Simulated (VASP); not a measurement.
## MgTe2: single point with PBE

MgTe2:

```
Mg Te
1.0
     4.68694    0.00000    0.00000
     0.00000    4.68694    0.00000
     0.00000    0.00000    4.17283
Mg Te
1 2
Direct
  0.50000 0.50000 0.50000
  0.00000 0.50000 0.00000
  0.50000 0.00000 0.00000
```

The cell was built by a generator and needn't be a form met in nature.

| Property | Result |
| --- | --- |
| Program | VASP 6.6.1 |
| Task | single point |
| Functional | PBE |
| Potentials or basis | VASP PAW PBE potentials, release 64 (Mg, Te) |
| Cutoff | 520 eV |
| k mesh | 6 × 6 × 7 |
| Occupations | fermi-dirac, width 0.05 eV |
| Spin | no spin polarisation |
| Further INCAR settings | ALGO = Normal; EDIFF = 1e-07; NBANDS = 14 |

```
Pressure               : 0.0 GPa
Band gap on the k mesh : none (metal or under the smearing width)
```

Stress tensor (GPa, compression positive):
```
 0.01  0.00  0.00
 0.00  0.01  0.00
 0.00  0.00 -0.08
```

Levels at points of the mesh, in eV from the Fermi level:
```tsv
k point	band 3	band 4	band 5	band 6	band 7	band 8	band 9	band 10	band 11	band 12
(0.00, 0.00, 0.00)	-4.28	-4.28	-2.67	-0.27	0.29	0.83	0.83	1.86	5.38	5.83
(0.50, 0.00, 0.00)	-3.40	-2.96	-2.12	-1.93	-1.54	-1.30	1.98	2.93	5.78	5.83
(0.50, 0.50, 0.00)	-6.62	-5.11	-1.13	-1.13	1.75	2.40	3.16	3.45	3.45	3.48
```

It took 22 s on 1 thread of Intel(R) Xeon(R) Platinum 8488C (Sapphire Rapids) (shared host), peak memory 0.21 GiB.

Spin-orbit coupling is left out, which matters for the levels of Te.
